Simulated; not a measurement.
Put BeH2 in I4_122 (No. 98): Be on 4b and 8f; H on 16g and 8d. The cell of BeH2 is invented: 4-connected net, bridging atoms on its edges, bridges bent.

These are results of an electronic-structure code, DFT PBE, scalar-relativistic, plane waves, PAW, not measurements. Cutoff 420 eV, Γ-centred mesh, Gaussian smearing, no spin polarisation.

Energies over the elements count from the elements' standard structures at the same level (H₂ as a molecule), with no fitted energy shifts.

**Question.** Give the relaxed lattice parameters and positions.

**Answer.**

Space group I4_122 (No. 98). a = 8.258 Å, b = 8.258 Å, c = 4.773 Å, α = 90.00°, β = 90.00°, γ = 90.00°
```csv
atom,site,symmetry,x,y,z
Be,4b,2.22,0.0000,0.0000,0.5000
Be,8f,.2.,0.2500,0.4554,0.3750
H,16g,1,0.3487,0.5341,0.1619
H,8d,..2,0.1430,0.3570,0.2500
```

Around Be on a site of symmetry 222 lie 4 H at 1.50 Å; Be on a site of symmetry 2 is surrounded by 2 H at 1.34 Å and 2 H at 1.46 Å; H on a site of symmetry 1 has 2 Be at 1.46–1.50 Å; around H on a site of symmetry 2 lie 2 Be at 1.34 Å. Another local minimum with the same sites may exist.

**Question.** Where does its energy lie, and is it a metal?

**Answer.** The energy over the elements is +0.066 eV/atom and the gap on the 6×6×6 mesh of the 18-atom cell is 4.33 eV. It can't be a ground state, since the elements alone are lower.

The last run used Gaussian smearing of 0.02 eV. Kohn–Sham gaps at this level usually fall short of measured ones. With hydrogen, zero-point motion can shift formation energies by some tens of meV/atom. Symmetry constrained the relaxation, so the result can be a saddle point. Another cell of BeH2 relaxed alike, in Cc, lies 115 meV/atom lower, so this cell isn't the stable form at this level.

Wall time of the runs, where recorded: PBE single point (18 atoms), 14 s; PBE cell relaxation (3 runs, 12 to 18 atoms), 33 s to 3.6 min each. They ran on one thread of Arm Neoverse N1 or Arm Neoverse V1. Launch command: `dft run input.yaml --threads 1 --pin off --max-ram 2560MiB --backend cpu --events-out ev --progress --plain --runs-dir out`. This isn't a like-for-like benchmark. The hosts were shared, so the times are rough. The program was a development build.
